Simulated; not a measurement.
Method: DFT PBE, scalar-relativistic, plane waves, PAW. All cells share a 420 eV cutoff and Γ-centred k meshes spaced at most about 0.3 Å⁻¹ (about 0.25 or finer for metals, 2π included). No spin polarisation.

All energies are static (0 K, no zero-point motion).

Question: Order these relaxed structures of Ga₂PtS₄ by energy, lowest first, with the energy over the lowest of them.
A.

```cif
data_structure
_symmetry_space_group_name_H-M 'P3m1'
_symmetry_Int_Tables_number 156
_cell_length_a 3.6018
_cell_length_b 3.6018
_cell_length_c 15.1229
_cell_angle_alpha 90.000
_cell_angle_beta 90.000
_cell_angle_gamma 120.000
_cell_volume 169.90
loop_
_atom_site_label
_atom_site_type_symbol
_atom_site_symmetry_multiplicity
_atom_site_Wyckoff_symbol
_atom_site_fract_x
_atom_site_fract_y
_atom_site_fract_z
_atom_site_occupancy
Ga1 Ga 1 b 0.33333 0.66667 0.41832 1
Ga2 Ga 1 b 0.33333 0.66667 0.58169 1
Pt1 Pt 1 a 0.00000 0.00000 0.99999 1
S1 S 1 c 0.66667 0.33333 0.91973 1
S2 S 1 b 0.33333 0.66667 0.08025 1
S3 S 1 a 0.00000 0.00000 0.34582 1
S4 S 1 a 0.00000 0.00000 0.65419 1
```

B.

```cif
data_structure
_symmetry_space_group_name_H-M 'I4/mmm'
_symmetry_Int_Tables_number 139
_cell_length_a 7.7966
_cell_length_b 7.7966
_cell_length_c 6.6622
_cell_angle_alpha 90.000
_cell_angle_beta 90.000
_cell_angle_gamma 90.000
_cell_volume 404.98
loop_
_atom_site_label
_atom_site_type_symbol
_atom_site_symmetry_multiplicity
_atom_site_Wyckoff_symbol
_atom_site_fract_x
_atom_site_fract_y
_atom_site_fract_z
_atom_site_occupancy
Ga1 Ga 4 d 0.00000 0.50000 0.25000 1
Pt1 Pt 2 a 0.00000 0.00000 0.00000 1
S1 S 8 i 0.29829 0.00000 0.00000 1
```

Answer: A (0 meV/atom), B (145 meV/atom). Forms: A P3m1; B I4/mmm. Counting S atoms around Ga and Pt (those within 1.25 times the shortest such distance or 1.15 times the sum of covalent radii): A has Ga 3, Pt 6; B has Ga 4, Pt 4. Both come from invented guesses.

Weakly bound directions are ill-defined at this level, which has no dispersion term (P3m1), and this can change margins and order among such cells. These runs have no spin–orbit coupling, which can matter for Pt. Cells relaxed within their symmetry can be saddle points. Some structure types and database cells were kept out of the candidates from the start, so a known form may be missing.
